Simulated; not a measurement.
Elements on the sites of an ideal hcp lattice, at a guessed lattice constant:

```
CELL_PARAMETERS angstrom
4.05230 -2.33959 -4.32245
4.05230 -2.33959 4.32245
-1.35077 -7.01878 0.00000
ATOMIC_POSITIONS crystal
Co 0.94167 0.19167 0.40000
Co 0.35833 0.10833 0.40000
Co 0.15833 0.90833 0.20000
Co 0.25833 0.00833 0.80000
Ni 0.54167 0.79167 0.00000
Cu 0.64167 0.89167 0.60000
Os 0.44167 0.69167 0.40000
Os 0.04167 0.29167 0.00000
Os 0.74167 0.99167 0.20000
Os 0.85833 0.60833 0.40000
Os 0.55833 0.30833 0.60000
Os 0.95833 0.70833 0.00000
Os 0.75833 0.50833 0.80000
Os 0.65833 0.40833 0.20000
Os 0.45833 0.20833 0.00000
Pt 0.14167 0.39167 0.60000
Pt 0.24167 0.49167 0.20000
Pt 0.84167 0.09167 0.80000
Pt 0.34167 0.59167 0.80000
Pt 0.05833 0.80833 0.60000
```

Cell and atoms were relaxed without symmetry on coarser meshes and computed once more. Computed with an electronic-structure code, DFT PBE, scalar-relativistic, plane waves, PAW.

Plane waves to 420 eV, a k mesh through Γ of 5×5×5 on the computed 20-atom cell and Gaussian smearing (0.10 eV); collinear spin from starting moments 1.57 1.69 1.53 1.73 0.25 0 0 0 0 0 0 0 0 0 0.16 0.14 0.17 0 0 0.15 μB.

The relaxation ran on 2×2×2 (shifted) k points with a smearing of 0.1 eV, from sites shaken by 0.02 Å.

Question: What does the relaxation give?

Answer: A volume of 13.77 Å³/atom and no gap on the mesh. It lies 0.15 eV/atom above the elements' standard states (static lattices, no corrections for gases). The atoms leave their sites by 0.06 Å (root mean square) and 0.12 Å at most, and the cell stretches by up to 1.0 % at fixed volume. One magnetic start was tried.

```xyz
20
Lattice="4.0433 -2.3220 -4.3642 4.0174 -2.3144 4.3358 -1.3982 -7.0493 -0.0021" Properties=species:S:1:pos:R:3 pbc="T T T"
Co    3.9935   -5.3823   -3.2350
Co    1.3481   -3.8789   -1.1410
Co    4.0627   -3.8846    3.2966
Co   -0.0552   -6.3584   -1.0800
Ni    5.3702   -3.1532    1.0473
Cu    5.3573   -7.7793    1.1089
Os    4.0518   -5.4351    1.0548
Os    1.3075   -0.8027    1.0752
Os    6.6749   -5.4497    1.0582
Os    5.3322   -6.2186   -1.0942
Os    2.6667   -6.2201   -1.0883
Os    6.7213   -3.8884   -1.0958
Os    3.9961   -8.6096   -1.1300
Os    4.0195   -3.9042   -1.1517
Os    1.2609   -8.5723   -1.0933
Pt    1.2520   -5.4248    1.0151
Pt    2.6788   -3.1233    1.0726
Pt    2.5853   -7.8057   -3.2649
Pt    2.7153   -7.8146    1.0809
Pt    2.7487   -6.1917    3.2775
```

The final mesh leaves forces up to 0.20 eV/Å and stresses up to 0.7 GPa: the relaxation ran on a coarser mesh, so the cell's shape, its bonds and its energy belong partly to that mesh.

Spin-orbit coupling is left out, which matters for the bands of heavy elements.

Cost: 2 runs of about 69 core-minutes in all (earlier runs that led there not counted), on Intel Xeon Platinum 8259CL (Skylake/Cascade Lake) (shared hosts).